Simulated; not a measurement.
GeBr2 as a 1T monolayer, relaxed with r2SCAN. In-plane lattice: a = 4.026 Å, b = 4.026 Å, γ = 120.0°; thickness between the outer nuclei 3.21 Å. Ge has 6 Br at 2.82 Å; Br has 3 Ge at 2.82 Å.

```
Ge Br
1.0
     4.02634    0.00000    0.00000
    -2.01317    3.48692    0.00000
     0.00000    0.00000   29.51580
Ge Br
1 2
Direct
  0.00000 0.00000 0.30492
  0.33333 0.66667 0.35930
  0.66667 0.33333 0.25054
```
Two periodic directions, a and b.

The questions ask for values computed with a PAW code on this geometry. Values at 0 K without nuclear motion; no magnetic order is allowed, and the phase may be a hypothetical one.

Question: What gap does r2SCAN give, and where are the band edges?

Answer: r2SCAN gives an indirect gap of 2.66 eV, from K–Γ (0.61 of the way from K) to Γ; the least direct gap is 3.16 eV at Γ–M (0.10 of the way from Γ).

Question: What does PBE+SOC give for the gap (12×12×1 mesh)?

Answer: The PBE+SOC gap is indirect, 2.30 eV (K–Γ (0.61 of the way from K) to Γ), below the direct gap of 2.80 eV at Γ–M (0.10 of the way from Γ). Spin-orbit coupling itself accounts for -0.03 eV. The gap differs by -0.36 eV from r2SCAN's.

Question: Estimate the gap with HSE06+SOC on 6×6×1.

Answer: The HSE06+SOC gap is indirect, 3.10 eV (K–Γ (0.61 of the way from K) to Γ), below the direct gap of 3.61 eV at Γ–M (0.10 of the way from Γ). Spin-orbit coupling itself accounts for -0.03 eV. The gap differs by +0.44 eV from r2SCAN's.

Question: How does the gap change from r2SCAN to PBE0 (6×6×1)?

Answer: The PBE0 gap is indirect, 3.82 eV (K–Γ (0.61 of the way from K) to Γ), below the direct gap of 4.35 eV at Γ–M (0.10 of the way from Γ). The gap differs by +1.16 eV from r2SCAN's.

Question: What does Hartree-Fock give for the gap (6×6×1 mesh)?

Answer: Hartree-Fock gives an indirect gap of 8.85 eV, from K–Γ (0.61 of the way from K) to Γ; the least direct gap is 9.39 eV at Γ. The gap differs by +6.19 eV from r2SCAN's.

Question: Order these levels by the gap that they give, smallest first.
A. r2SCAN
B. HSE06
C. LDA
D. Hartree-Fock
E. PBE0
F. PBE

Answer: C (2.19 eV), F (2.33 eV), A (2.66 eV), B (3.13 eV), E (3.82 eV), D (8.85 eV).

Question: What do these levels agree on?

Answer: r2SCAN covers 41 % of the step from PBE to HSE06. For gaps to 0.1 eV, spin-orbit coupling (up to 0.05 eV here) can be left out. All these functionals give a gap of the same kind, indirect.

Only the levels marked +SOC include spin-orbit coupling.

Where an edge lies off the special points, it is a point of the mesh or the k point where a search put PBE's edge or least direct gap, reused for the other functionals, whose own edges may lie a little apart; PBE's own value is read along its path and can be a few hundredths of an eV high.

The meshes of the hybrids are coarse, so their gaps aren't converged to the digits shown.

Set aside, since their points miss a band edge that the other levels read or their mesh is too coarse: LC-ωPBE.

Time and hardware: 10 timed runs behind this (inputs of 3 atoms) took 4.7 to 79 s of wall time each (median 41 s), on 2 threads of AMD EPYC 7R13 (Zen 3), plus one NVIDIA H100 GPU for 7 of the runs. Of these: LDA single point, 4.7 s on 2 threads; PBE band structure, 5.3 s on 2 threads; r2SCAN single point, 11 s on 2 threads; PBE relaxation, 57 s on one NVIDIA H100 GPU, with 2 threads; PBE0 single point, 74 s on one NVIDIA H100 GPU, with 2 threads; HSE06 single point, 79 s on one NVIDIA H100 GPU, with 2 threads. This isn't a like-for-like benchmark. The hosts were shared, so the times are rough. The program was a development build.
